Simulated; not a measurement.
**SnS: ³³S nuclear quadrupole resonance**

Cell: a structure deposited in the COD, ions relaxed with PBE at fixed cell.

```
CELL_PARAMETERS angstrom
11.32000 0.00000 0.00000
0.00000 4.05000 0.00000
0.00000 0.00000 4.24200
ATOMIC_POSITIONS crystal
Sn 0.12035 0.25000 0.10796
Sn 0.37965 0.75000 0.60796
Sn 0.62035 0.25000 0.39204
Sn 0.87965 0.75000 0.89204
S 0.85167 0.25000 0.47695
S 0.64833 0.75000 0.97695
S 0.35167 0.25000 0.02305
S 0.14833 0.75000 0.52305
```

Atoms are numbered from 1 in the order listed; like atoms form one site, named after its first atom.

The numbers come from a DFT calculation (r2SCAN, plane waves and PAW, scalar-relativistic, 500 eV cutoff, Γ-centred 4×11×10 k-points, Fermi–Dirac smearing 0.02 eV).

³³S: I = 3/2, Q = -69.40 mb (year-2017 value). Static lattice, zero field.

(1) Predict the zero-field ³³S lines of each site.

Results:

(1) For I = 3/2 there is one line, ν = (|C_Q|/2)(1 + η²/3)^½.

| site | atoms | V_zz (10²¹ V/m²) | C_Q (MHz) | η | line frequencies (MHz) |
| --- | --- | --- | --- | --- | --- |
| S | 5, 6, 7, 8 | -3.05 | 5.13 | 0.08 | 2.57 |

At S V_zz stands upright on the plane through its three neighbours (within 11°).

Without spin–orbit coupling (the program notes it for Sn) the gradients can shift by some per cent, and by up to a factor of two, as the program warns.

The run behind this (8 atoms in its input) took 90 s on one thread of Intel Xeon Platinum 8488C (Sapphire Rapids), with a peak memory of 1.3 GiB. Launch command: `dft run input.yaml --threads 1 --pin off --max-ram 3072MiB --backend cpu --events-out ev --progress --plain --runs-dir out`. The host was shared, and the program was a development build.
